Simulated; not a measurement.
Computed with DFT PBE, scalar-relativistic, plane waves, PAW. Settings: cutoff 420 eV, Γ-centred meshes spaced at most about 0.3 Å⁻¹, and about 0.25 Å⁻¹ or finer for metals (2π included), Gaussian smearing. No spin polarisation in the final relaxations.

All energies are static (0 K, no zero-point motion). All come from trial cells, and lower structures may exist.

Question: Which of these relaxed structures of Si is the lowest in energy?
A.

```cif
data_structure
_symmetry_space_group_name_H-M 'I4_1/amd:1'
_symmetry_Int_Tables_number 141
_cell_length_a 4.8123
_cell_length_b 4.8123
_cell_length_c 2.6514
_cell_angle_alpha 90.000
_cell_angle_beta 90.000
_cell_angle_gamma 90.000
_cell_volume 61.40
loop_
_atom_site_label
_atom_site_type_symbol
_atom_site_symmetry_multiplicity
_atom_site_Wyckoff_symbol
_atom_site_fract_x
_atom_site_fract_y
_atom_site_fract_z
_atom_site_occupancy
Si1 Si 4 b 0.00000 0.00000 0.50000 1
```

B.

```cif
data_structure
_symmetry_space_group_name_H-M 'P6/mmm'
_symmetry_Int_Tables_number 191
_cell_length_a 2.6511
_cell_length_b 2.6511
_cell_length_c 2.4797
_cell_angle_alpha 90.000
_cell_angle_beta 90.000
_cell_angle_gamma 120.000
_cell_volume 15.09
loop_
_atom_site_label
_atom_site_type_symbol
_atom_site_symmetry_multiplicity
_atom_site_Wyckoff_symbol
_atom_site_fract_x
_atom_site_fract_y
_atom_site_fract_z
_atom_site_occupancy
Si1 Si 1 b 0.00000 0.00000 0.50000 1
```

Answer: A. It has the beta-tin type, space group I4_1/amd (No. 141); the next, B, with the simple hexagonal type, space group P6/mmm (No. 191), lies 17 meV/atom higher. Counting all near atoms (those within 1.25 times the shortest such distance or 1.15 times the sum of covalent radii, 1.27 where that leaves under three), the lowest has Si 6 and the next has Si 8.

Cells relaxed within their symmetry can be saddle points. The part of the Crystallography Open Database at hand lists Si in space groups No. 64, 74, 164, 191, 194 and others; sharing a group (P6/mmm) doesn't make a cell the listed structure. Some candidate types were left out of the draw beforehand, so a known form may be missing.

Of two of the runs behind this (PBE cell relaxation), the shorter took 4.7 min of wall time and the longer 5.6 min, on one thread of Intel Xeon at 2.5 GHz (Skylake/Cascade Lake). Launch command: `dft run input.yaml --threads 1 --pin off --max-ram 2560MiB --backend cpu --events-out ev --progress --plain --runs-dir out`. The hosts were shared, and the program was a development build.
